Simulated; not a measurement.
Method: DFT PBE, scalar-relativistic, plane waves, PAW. Cutoff 420 eV, Γ-centred meshes of about 0.25 Å⁻¹ or finer for metals and 0.3 Å⁻¹ for insulators (2π included), Gaussian smearing. These runs have no spin polarisation.

All energies are static (0 K, no zero-point motion).

Two forms of Ta2NiP4 were relaxed alike.

A.

Space group I4/mmm (No. 139). a = 5.929 Å, b = 5.929 Å, c = 6.401 Å, α = 90.00°, β = 90.00°, γ = 90.00°
```csv
atom,site,symmetry,x,y,z
Ta,4d,-4m2,0.0000,0.5000,0.2500
Ni,2a,4/mmm,0.0000,0.0000,0.0000
P,8h,m.2m,0.2647,0.2647,0.0000
```

B.

Space group P-3m1 (No. 164). a = 3.321 Å, b = 3.321 Å, c = 11.036 Å, α = 90.00°, β = 90.00°, γ = 120.00°
| atom | site | symmetry | x | y | z |
| --- | --- | --- | --- | --- | --- |
| Ta | 2c | 3m. | 0.0000 | 0.0000 | 0.2392 |
| Ni | 1b | -3m. | 0.0000 | 0.0000 | 0.5000 |
| P | 2d | 3m. | 0.6667 | 0.3333 | 0.3864 |
| P | 2d | 3m. | 0.3333 | 0.6667 | 0.9152 |

Question: Which form is favoured at zero pressure, and by what margin per atom?

Answer: B is lower, by 0.46 eV/atom. A has space group I4/mmm (No. 139), 16.1 Å³/atom and no gap on its mesh; B has space group P-3m1 (No. 164), 15.1 Å³/atom and no gap. Counting P atoms around Ni and Ta (those within 1.25 times the shortest such distance or 1.15 times the sum of covalent radii), A has Ta 8, Ni 4 and B has Ta 6, Ni 6. The denser one is the lower, and pressure would at first widen the difference. Both come from trial cells of a structure search, whose lowest cell (C2/m, 15.1 Å³/atom) lies 26 meV/atom below the lower of the two.

Spin–orbit coupling, which can matter for Ta, is left out. Trial moments fell under 0.15 μB along the way in I4/mmm and P-3m1; another start might hold them. With atoms moved at random, B (by 26 meV/atom) fell into a lower structure. A had no clear such test and can be a saddle point. Some types were kept out of the candidates beforehand, so the set may lack a known form.

Wall times, where recorded: PBE cell relaxation (5 runs, 7 atoms), 1.9 to 3.6 min each on one thread; PBE phonon run, 19 min on 3 threads. They ran on Arm Neoverse V1. Launch command of the longest: `dft run input.yaml --threads 3 --pin off --max-ram 7680MiB --backend cpu --events-out ev --progress --plain --runs-dir out`. The times give a sense of scale, and aren't a controlled comparison. The hosts were shared with other jobs. The program was a development build.
